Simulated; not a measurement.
# Rb2Te (antiCdI2 structure): what the numbers say

Computed with an electronic-structure code (plane waves, PAW, 420 eV cutoff): PBE, scalar-relativistic, no spin polarisation, 8×8×6 k-mesh, Gaussian smearing of 0.05 eV. The datasets are the program's generated set soft_2.

This is a trial structure made by placing the elements on a prototype's sites, so it needn't be the stable form.

The relaxed structure (symmetry read at 0.01 Å). Symmetry: P-3m1, No. 164, trigonal system. The conventional cell has a = 5.715 Å, b = 5.715 Å, c = 6.102 Å, α = 90.00°, β = 90.00°, γ = 120.00°. Rb (site symmetry 3m) has 3 Te at 3.60 Å as nearest neighbours. Te (site symmetry -3m) is surrounded by 6 Rb at 3.60 Å. (Neighbours are counted to 15 % beyond the shortest distance.)

**Question.** Should it be a metal or an insulator?

**Answer.** Formal charges Rb⁺, Te²⁻ balance and leave closed shells on every ion, so a band insulator is expected, and the gap is 1.18 eV.

**Question.** What kind of gap is it?

**Answer.** It is indirect: 1.18 eV, against 1.47 eV for the smallest direct gap. Within 0.6 eV of the edges the projected states are 95 % Te 5p at the top of the valence band and 74 % Rb 5s at the bottom of the conduction band. Crossing the gap moves an electron from the anion's filled p shell to the metal's empty orbitals, as in polar semiconductors.

**Question.** How ionic is it?

**Answer.** Bader charges against formal ones: Rb +0.74 (+1), Te −1.48 (−2). The cations give up 74 % of the formal charge; Bader charges stay under formal ones because the anions' density reaches into the cations' basins.

All results together:

```
Volume                                                : 57.52 Å³/atom
Band gap                                              : 1.18 eV
Smallest direct gap                                   : 1.47 eV
Bader charges                                         : Rb 0.74; Te -1.48 e
Formation energy from the elements (0 K, uncorrected) : -0.88 eV/atom
Elastically stable                                    : no (eigenvalue of -1.1 GPa)
```

Semilocal functionals underestimate band gaps, commonly by a third or more. For elements this heavy, spin–orbit coupling would shift levels and gaps; it isn't included here.

Wall time of the runs with 3 atoms in the input: PBE single point, 37 s; PBE elastic-constant run, 3.2 min. They ran on 2 threads of AMD EPYC 7R43 (Zen 3). Launch command: `dft run input.yaml --threads 2 --pin off --max-ram 2662MiB --backend cpu --events-out ev --progress --plain --runs-dir out`. Each time covers all that its run computed. The hosts were shared with other jobs. The program was a development build.
